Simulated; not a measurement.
## Phonon spectrum of CsH

Method: DFT PBE, scalar-relativistic, plane waves, PAW. Cutoff 420 eV, 6×6×2 k-points (Γ-centred), fixed occupations. No spin polarisation. Phonons by linear response, acoustic sum rule imposed.

The cell, relaxed at this level:
```yaml
crystal:
  lattice:
    - [5.01105, 0.00000, 0.00000]
    - [-2.50553, 4.33970, 0.00000]
    - [0.00000, 0.00000, 15.74611]
  atoms:
    - { symbol: Cs, position: [0.00000, 0.00000, 0.99648] }
    - { symbol: Cs, position: [0.33333, 0.66667, 0.24753] }
    - { symbol: Cs, position: [0.00000, 0.00000, 0.49648] }
    - { symbol: Cs, position: [0.66667, 0.33333, 0.74753] }
    - { symbol: H, position: [0.00000, 0.00000, 0.19030] }
    - { symbol: H, position: [0.33333, 0.66667, 0.43882] }
    - { symbol: H, position: [0.00000, 0.00000, 0.69030] }
    - { symbol: H, position: [0.66667, 0.33333, 0.93882] }
```

It was reached by relaxing an invented guess, and it needn't be the stable form of this composition. Spin–orbit coupling is left out, which matters for heavy elements. The q mesh is coarse, so values between its points are rough. Modes under 40 cm⁻¹ are poorly fixed.

Force constants from linear response on a 2×2×1 q mesh.

Task: Is the structure dynamically stable on the q mesh?

Result: Yes, on this mesh: no mode is imaginary.

Task: Give the frequencies (cm⁻¹) at the zone-boundary points of high symmetry (interpolated where a point lies off the q mesh).

Result:
```tsv
point	q	frequencies
M	0.500 0.000 0.000	20 22 24 30 31 38 40 44 54 56 62 63 424 437 442 443 448 453 453 480 599 610 624 633
K	0.333 0.333 0.000	17 32 32 40 42 42 51 54 54 56 56 57 410 430 446 446 519 519 530 530 537 568 568 568
A	0.000 0.000 0.500	9 9 9 9 19 19 22 22 22 22 55 55 455 455 455 455 467 467 467 467 596 596 646 646
L	0.500 0.000 0.500	23 23 28 28 36 36 37 37 58 58 62 62 431 431 442 442 453 453 463 463 608 608 626 626
H	0.333 0.333 0.500	29 29 30 30 46 46 50 50 55 55 57 57 419 419 446 446 520 520 529 529 553 553 568 568
```

Cost: the PBE phonon run behind this took 22 min of wall time on one thread of Arm Neoverse N1, with a peak memory of 1.5 GiB. Launch command: `dft run input.yaml --threads 1 --pin off --max-ram 2560MiB --backend cpu --events-out ev --progress --plain --runs-dir out`. The host was shared with other jobs. The program was a development build.
